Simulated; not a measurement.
BeS (zincblende), relaxed with r2SCAN: it is cubic, F-43m (No. 216); conventional cell a = 4.869 Å, 14.43 Å³ an atom. Be is surrounded by 4 S at 2.11 Å; S is surrounded by 4 Be at 2.11 Å. It was then strained (epitaxial in the plane normal to [111]), atoms relaxed again within the symmetry left. Unstrained, HSE06 gives 4.085 eV (Γ → X, 6×6×6 mesh), and the band edges keep their places in every row. The normal direction was relaxed to zero stress. Only one sign of strain is shown, since it lowers the symmetry, and equivalent edge states can then move with another slope on the other side. Stress is positive in compression. (Simulation; spin polarisation is off.)

Axes as in this cell:
```yaml
crystal:
  lattice:
    - [0.00000, 2.43431, 2.43431]
    - [2.43431, 0.00000, 2.43431]
    - [2.43431, 2.43431, 0.00000]
  atoms:
    - { symbol: Be, position: [0.00000, 0.00000, 0.00000] }
    - { symbol: S, position: [0.25000, 0.25000, 0.25000] }
```

| strain (%) | ε | ΔE_g, HSE06 (eV) | Δin-plane stress (σ_xx − σ_xy), r2SCAN (GPa) |
| --- | --- | --- | --- |
| -4.0 | -0.0400 | -0.397 | +11.18 |
| -2.0 | -0.0200 | -0.168 | +5.17 |
| -1.0 | -0.0100 | -0.076 | +2.49 |
| -0.47 | -0.0047 | -0.034 | +1.14 |

**Question.** Fit ΔE_g = a x + b x² to these rows by least squares, with x = ε.

**Answer.** The normal equations take Σx² = 2.122e-03, Σx³ = -7.310e-05, Σx⁴ = 2.730e-06, ΣxΔE = 2.016e-02 and Σx²ΔE = -7.108e-04, and give a = +6.86 eV, b = -76.7 eV; the largest residual is 0.000 eV.

**Question.** Fit the change of in-plane stress (σ_xx − σ_xy) in the same way.

**Answer.** Δin-plane stress (σ_xx − σ_xy) = -238.0 x + (1038) x² GPa. The slope, 238 GPa, is the biaxial modulus of the film.

**Question.** Predict the withheld row at -3.0 % (x = -0.0300).

**Answer.** ΔE_g ≈ +6.86 × (-0.0300) + (-76.7) × (-0.0300)² = -0.275 eV, and Δin-plane stress (σ_xx − σ_xy) ≈ +8.07 GPa. The runs give -0.274 eV and +8.07 GPa, off by +0.001 eV and 0.00 GPa.

Wall times with 2 atoms in the input: r2SCAN single point (6 runs), 3 to 4.3 s each on 2 to 4 threads; HSE06 single point (6 runs), 11 to 37 s each on 2 to 4 threads, plus one NVIDIA H100 GPU for 4 of the runs. They ran on 2 to 4 threads of AMD EPYC 7R13 (Zen 3), where recorded, plus one NVIDIA H100 GPU for 4 of the runs. Launch command of the longest: `dft run input.yaml --threads 2 --pin off --max-ram 2211MiB --backend cpu --events-out ev --progress --plain --runs-dir out`. Each time covers all that its run computed. Some hosts were shared, and the program was a development build.
